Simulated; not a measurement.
# Energy ranking of Sn₄Se₃S structures

These are results of DFT PBE, scalar-relativistic, plane waves, PAW, not measurements. Settings: cutoff 420 eV, Γ-centred meshes spaced at most about 0.3 Å⁻¹ (2π included), Gaussian smearing. No spin polarisation.

Energies over the elements count from the elements' standard structures at the same level, with no fitted energy shifts. The references include grey tin.

Temperature and zero-point effects are left out. Larger cells and other orderings weren't all tried, so the list isn't exhaustive. No dispersion correction is applied, so the spacing and binding between layers, chains or molecules are poorly described (Pm, Cm at 27.7 Å³/atom, P1, Amm2), and this can change margins and order among such cells. Kohn–Sham gaps at this level usually fall short of measured ones. The reference forms of S and Se are held partly by dispersion forces, which this level lacks.

Invented guesses were relaxed alike, and ends that match in structure were merged. ΔE counts from the first row. Coordination counts S or Se atoms around Sn (for each partner element, those within 1.25 times its shortest distance or 1.15 times the sum of covalent radii, where it is the nearest in units of that sum or under 1.3; a plus sign parts groups by distance over the sum of covalent radii; a slash parts the counts of unlike sites). The ends were matched against large subsets of the Crystallography Open Database and the Materials Project, so a missing match doesn't prove that a structure is unreported.

| # | reached from | type and space group | atoms | Å³/atom | coordination | ΔE (meV/atom) | gap on mesh (eV) | in databases | checks |
| --- | --- | --- | --- | --- | --- | --- | --- | --- | --- |
| 1 | S/Se ordered on a cell of SnS | Pm (No. 6) | 8 | 27.7 | Sn 3+1/3+2/3+3 | 0 | 0.76 | no match | - |
| 2 | a relaxed cell, shaken at random and relaxed again | Cm (No. 8) | 8 | 27.7 | Sn 3/3+2 | 6 | 0.75 | no match | - |
| 3 | a relaxed cell, shaken at random and relaxed again | P1 (No. 1) | 8 | 27.8 | Sn 3+2 | 6 | 0.72 | no match | phonons real on a 2×1×1 q mesh, imaginary between its points (to 27i cm⁻¹, which can come from the interpolation) |
| 4 | a relaxed cell, shaken at random and relaxed again | Cm (No. 8) | 8 | 27.9 | Sn 5/6 | 13 | 0.43 | no match | no imaginary mode at Γ (other wave vectors untested) |
| 5 | a relaxed cell, shaken at random and relaxed again | Cm (No. 8) | 8 | 27.8 | Sn 5/5+1/6 | 14 | 0.42 | no match | - |
| 6 | S/Se ordered on a cell of SnSe | Amm2 (No. 38) | 8 | 27.1 | Sn 5 | 15 | 0.44 | no match | - |
| 7 | Se and S ordered on rock salt sites | Cmmm (No. 65) | 8 | 27.1 | Sn 6 | 17 | 0.33 | no match | - |
| 8 | Se and S ordered on rock salt sites | Pmmm (No. 47) | 8 | 27.1 | Sn 6 | 17 | 0.32 | no match | - |
| 9 | Se and S ordered on rock salt sites | P4/mmm (No. 123) | 8 | 27.2 | Sn 6 | 19 | 0.15 | no match | imaginary modes on a 2×2×1 q mesh (to 90i cm⁻¹) |
| 10 | Se and S ordered on rock salt sites | I4/mmm (No. 139) | 8 | 27.2 | Sn 6 | 19 | 0.14 | no match | - |
| 11 | Se and S ordered on rock salt sites | Pm-3m (No. 221) | 8 | 27.2 | Sn 6 | 22 | 0.27 | no match | - |

The lowest: Space group Pm (No. 6), monoclinic, a = 4.563 Å, b = 4.156 Å, c = 11.681 Å, β = 90.2°. Sn on its first site is surrounded by 3 Se at 2.80–2.81 Å and 3 Se at 3.42–3.53 Å; around Sn on its second site lie 1 S at 2.64 Å, 2 Se at 2.82 Å and 2 Se at 3.40 Å; around Sn on its third site lie 3 Se at 2.78–2.81 Å and 2 Se at 3.42 Å; around Se on its first site lie 3 Sn at 2.79–2.82 Å; S is surrounded by 3 Sn at 2.64–2.71 Å; 3 more sites not described. Its energy over the elements is −0.440 eV/atom. It lies below the elements, which doesn't yet make it stable against other compounds or structures. An observed structure of this formula, if there is one, may be missing.

```cif
data_structure
_symmetry_space_group_name_H-M 'P 1'
_symmetry_Int_Tables_number 1
_cell_length_a 4.5633
_cell_length_b 4.1560
_cell_length_c 11.6814
_cell_angle_alpha 90.000
_cell_angle_beta 90.229
_cell_angle_gamma 90.000
_cell_volume 221.53
loop_
_atom_site_label
_atom_site_type_symbol
_atom_site_fract_x
_atom_site_fract_y
_atom_site_fract_z
_atom_site_occupancy
Sn1 Sn 0.88026 0.50000 0.62030 1
Sn2 Sn 0.10754 0.00000 0.37198 1
Sn3 Sn 0.38589 0.00000 0.88308 1
Sn4 Sn 0.64282 0.50000 0.11829 1
Se1 Se 0.52087 0.50000 0.35254 1
Se2 Se 0.47141 0.00000 0.64767 1
Se3 Se 0.97600 0.50000 0.85753 1
S1 S 0.01520 0.00000 0.14861 1
```

The second: Space group Cm (No. 8), monoclinic, a = 11.886 Å, b = 4.201 Å, c = 8.879 Å, β = 90.0°. Around Sn on its first site lie 3 Se at 2.75–2.85 Å and 2 Se at 3.31 Å; around Sn on its second site lie 1 S at 2.62 Å, 2 Se at 2.84 Å and 2 Se at 3.28 Å; around Se on its first site lie 3 Sn at 2.75–2.84 Å; around S lie 3 Sn at 2.62–2.74 Å; 4 more sites not described. Counting S or Se atoms around Sn, the first has Sn 3+1/3+2/3+3 and the second has Sn 3/3+2. Shaken at random and relaxed again, row 10 falls into row 5, 6 meV/atom lower, so it is a saddle point or a shallow minimum. Shaken at random and relaxed again, row 11 falls into row 4, 8 meV/atom lower, so it is a saddle point or a shallow minimum. Shaken at random and relaxed again, row 6 falls into row 2, 9 meV/atom lower, so it is a saddle point or a shallow minimum. Shaken at random and relaxed again, row 8 falls into row 3, 11 meV/atom lower, so it is a saddle point or a shallow minimum. Cells without such a test can be saddle points.

```cif
data_structure
_symmetry_space_group_name_H-M 'P 1'
_symmetry_Int_Tables_number 1
_cell_length_a 6.3035
_cell_length_b 6.3035
_cell_length_c 8.8786
_cell_angle_alpha 90.046
_cell_angle_beta 90.046
_cell_angle_gamma 38.933
_cell_volume 221.69
loop_
_atom_site_label
_atom_site_type_symbol
_atom_site_fract_x
_atom_site_fract_y
_atom_site_fract_z
_atom_site_occupancy
Sn1 Sn 0.87257 0.87257 0.98391 1
Sn2 Sn 0.87300 0.87300 0.48558 1
Sn3 Sn 0.12363 0.12363 0.23317 1
Sn4 Sn 0.12599 0.12599 0.71586 1
Se1 Se 0.64242 0.64242 0.01907 1
Se2 Se 0.35409 0.35409 0.27148 1
Se3 Se 0.35568 0.35568 0.76873 1
S1 S 0.65470 0.65470 0.52219 1
```

Some structure types and database cells were kept out of the candidates from the start, so a known form may be missing.
